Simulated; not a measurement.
KBiTe2, settings compared

The input file (plane waves):

```yaml
crystal:
  lattice:
    - [4.388611, 0.0, 0.0]
    - [-2.194306, 3.800653, 0.0]
    - [-2.194306, 1.266881, 7.899895]
  atoms:
    - { symbol: Bi, position: [0.5, 0.5, 0.5] }
    - { symbol: K, position: [0.0, 0.0, 0.0] }
    - { symbol: Te, position: [0.23852, 0.76148, 0.71556] }
    - { symbol: Te, position: [0.76148, 0.23852, 0.28444] }
  symmetry: { tolerance: 0.0003 }
kpoints:
  mp_grid: { grid: [5, 5, 5], shift: [0, 0, 0] }
magnetization:
  spin_polarized: false
scf:
  occupations: { method: fermi_dirac }
hamiltonian:
  pseudopotentials: { kind: paw }
  xc: pbe
basis:
  ecutwfc: 420
output:
  forces: true
  stress: true
  eigenvalues: true
```

Run with:

```bash
dft run input.yaml --threads 1 --pin off --max-ram 2560MiB --backend cpu --events-out ev --progress --plain --runs-dir out
```

Origin of the cell: a known structure type with other elements, at an estimated volume, so it need not be a known compound.

The smearing width isn't typed, so it takes its default of 0.1 eV.

Output of this run (shortened):

```
SCF iter   1: F=—  HF=-27896.415699 eV  Δρ=9.03e-4  dr2=1.65e-3
SCF iter   2: F=—  HF=-27896.413239 eV  Δρ=5.07e-4  dr2=3.80e-4
SCF iter   3: F=—  HF=-27896.413330 eV  Δρ=1.84e-4  dr2=4.03e-5
SCF iter   4: F=—  HF=-27896.413383 eV  Δρ=6.47e-5  dr2=4.58e-6
SCF iter   5: F=—  HF=-27896.413388 eV  Δρ=1.34e-5  dr2=2.62e-7
SCF iter   6: F=-27896.413389 eV  HF=-27896.413389 eV  Δρ=4.68e-6  dr2=7.21e-8
SCF 1 converged in 6 iterations: F = -27896.413389 eV  dr2 = 7.21e-8
SCF converged after 6 iterations
Free energy (F): -27896.413389 eV
Harris-Foulkes:  -27896.413389 eV  (|F-HF|=3.86e-8)
Internal energy: -27896.412914 eV  (E = F + TS)
E sigma→0 (E₀):  -27896.413151 eV
Entropy (-TS):   -0.000475 eV (-0.119 meV/atom)
Fermi energy:    8.454871 eV
--- Per-component energies (eV) ---
  E_band       = -724.809088
  E_kinetic    = 921.949336
  E_local      = -5102.055017  (includes V_loc(G=0)·N_el)
  E_nonlocal   = -45.069525
  E_hartree    = 2548.947551
  E_xc         = -538.518945
  E_vxc        = -521.880141  (∫ρ·V_xc dr)
  E_paw        = -20769.909889  (= ΣΔE_a)
  E_vpaw       = -1075.658216  (= ΣTr[D̂ρ^β])
  E_aug_tail   = -0.000837  (compensation charges beyond the density's cutoff)
  E_ewald      = -4911.755588
  E_smearing   = -0.000475  (= −TS)
  Σ components = -27896.413389   (vs F -27896.413389, Δ=0.00e0)
--- Forces (eV/Å), atoms counted from 1 ---
  atom   1  Bi     0.000000     0.000000     0.000000
  atom   2  K     -0.000000    -0.000000     0.000000
  atom   3  Te    -0.000000    -0.000000     0.612025
  atom   4  Te     0.000000     0.000000    -0.612025
  max |Σ_I F_I| component: 1.16e-18 eV/Å
--- Stress (GPa, compression-positive) ---
        5.986218       0.000000      -0.000000
        0.000000       5.986218      -0.000000
       -0.000000      -0.000000       6.125656
  P = ⅓ Tr σ = 6.0327 GPa (60.327 kbar)
```

The same input was run again with these changes:

1. `scf.lower_state_search` default → light; `hamiltonian.xc` pbe → revpbe
2. `magnetization` { spin_polarized: false } → { spin_polarized: true } (starts: small); `scf.algorithm` default → density_mixing; `accuracy` default → low; typed moments: Bi1 0.2, K2 0.2, Te3 0.2, Te4 0.2
3. `basis.xc_grid` default → 2
4. `basis.ecutrho_ratio` default → 12

| run | end | SCF iterations | P (GPa) | max force component (eV/Å) | moment (μB) | ΔE(σ→0) (meV/atom) |
| --- | --- | --- | --- | --- | --- | --- |
| base | converged | 6 | 6.03 | 0.612 | – | 0 |
| 1 | converged | 6 | 7.18 | 0.612 | – | – |
| 2 | converged | 12 | 6.03 | 0.612 | 0.00 | 0.00 |
| 3 | converged | 6 | 6.03 | 0.612 | – | 0.00 |
| 4 | converged | 6 | 6.03 | 0.612 | – | 0.01 |

Energies are compared only where functional, datasets, charge and starting cell are the same.

Caveats of the base run: no spin-orbit coupling, though heavy elements are present.

Run 1: forces of this functional can be a tenth off on datasets made under PBE.
Run 2: a starting moment was lost.

The base run ran for 5.6 s on 1 thread of Arm Neoverse V1 (shared host), peak memory 0.4 GiB, from the program's own first density.
